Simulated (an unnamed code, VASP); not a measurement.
## One calculation of Fe, two programs

```
Fe
1.0
     0.00000    1.70333    1.70333
     1.70333    0.00000    1.70333
     1.70333    1.70333    0.00000
Fe
1
Direct
  0.00000 0.00000 0.00000
```

Alike in both runs: functional PBEsol; k mesh 15 × 15 × 15; occupations fermi-dirac, width 0.1 eV; no spin polarisation.

The unnamed code relaxed the structure, and its values are those at the end. VASP's run is a single point on that final structure, the one shown.

|  | VASP | unnamed code |
| --- | --- | --- |
| version | VASP 6.6.1 | unnamed code |
| potentials or method | VASP PAW PBE potentials, release 64 (Fe) | plane waves (420 eV) with PAW, scalar-relativistic |
| plane-wave cutoff (eV) | 520 | 420 |
| valence electrons in the cell | 8 | 16 |

|  | VASP | unnamed code | unnamed code less VASP |
| --- | --- | --- | --- |
| pressure (GPa) | -0.4 | 0.0 | +0.42 |

The two sets of potentials don't hold the same shells in valence. The unnamed code warned: «pseudo_functional_mismatch».

Caveats: the PAW data sets were made with another functional, which shifts forces and pressure a little (VASP); the run has no spin polarisation. Spin polarisation is off, so any magnetic state and its effect on volume and gap are missing.
